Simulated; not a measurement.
Relaxing lutetium (fcc)

Theory: DFT, PBEsol, plane waves (420 eV) with PAW, scalar-relativistic. (PAW data from PBE, frozen cores regenerated.)

k-point mesh 11×11×11, Fermi-Dirac smearing 0.1 eV, no spin polarisation. Cell and atoms relax.

Starting structure:

```
CELL_PARAMETERS angstrom
0.00000 2.45233 2.45233
2.45233 0.00000 2.45233
2.45233 2.45233 0.00000
ATOMIC_POSITIONS crystal
Lu 0.00000 0.00000 0.00000
```

Q: What cell does the relaxation end in?

A: Fm-3m with a = 4.777 Å; 27.26 Å³ per atom against 29.50 at the start (-7.6 %).

Q: How much energy does the relaxation gain?

A: 23.1 meV per atom.

Path of the relaxation (the plane waves are chosen anew near the end, which can shift the energy a little):

```json
{"step": "0", "E − E(final) (meV/atom)": "23.13", "V (Å³/atom)": "29.496", "P (GPa)": "-3.14", "max force (eV/Å)": "0.000"}
{"step": "1", "E − E(final) (meV/atom)": "-0.27", "V (Å³/atom)": "27.452", "P (GPa)": "-0.29", "max force (eV/Å)": "0.000"}
{"step": "2", "E − E(final) (meV/atom)": "-0.48", "V (Å³/atom)": "27.261", "P (GPa)": "0.03", "max force (eV/Å)": "0.000"}
{"step": "3", "E − E(final) (meV/atom)": "0.00", "V (Å³/atom)": "27.261", "P (GPa)": "0.02", "max force (eV/Å)": "0.000"}
```

Cost: the PBEsol relaxation behind this needed 2 s of wall time on 2 threads of Intel Xeon 6975P-C (Granite Rapids). The host was shared, so the time is rough. The program was a development build.
